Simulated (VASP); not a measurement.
Input of a VASP 6.6.1 run:

Contents of INCAR:

```
PREC = Accurate ; ENCUT = 520
EDIFF = 1E-6 ; ISMEAR = -1
SIGMA = 0.02 ; LREAL = False
LASPH = True ; NELM = 100
ALGO = Fast ; ISIF = 2
LWAVE = False ; LCHARG = False
GGA = PE ; NBANDS = 26
```

The input KPOINTS:

```
regular mesh
0
Gamma
  6 6 4
```

The input POSCAR:

```
In2SbAs
1.0
    4.4824182406      0.0000000000      0.0000000000
    0.0000000000      4.4824182406      0.0000000000
    0.0000000000      0.0000000000      6.4357179593
As In Sb
1 2 1
Direct
    0.0000000000      0.0000000000      0.0000000000
    0.0000000000      0.5000000000      0.7665708775
    0.5000000000      0.0000000000      0.2334291225
    0.5000000000      0.5000000000      0.5000000000
```

Potentials or basis: VASP PAW PBE potentials, release 64 (As, In_d, Sb).

Launch:

```console
$ cat potpaw_PBE.64/As/POTCAR potpaw_PBE.64/In_d/POTCAR potpaw_PBE.64/Sb/POTCAR > POTCAR
$ mpirun -np 1 vasp_std > vasp.out
```

(1) What does it give for the largest force?

(2) Estimate the band gap on the k mesh.

(3) Estimate the pressure.

## Answers

(1) 0.006 eV/Å.

(2) none (metal or under the smearing width).

(3) 0.9 GPa.

Timing: the PBE single point behind this (4 atoms in its input) took 63 s of wall time on one MPI rank of Intel Xeon Platinum 8488C (Sapphire Rapids). The host was shared with other jobs.
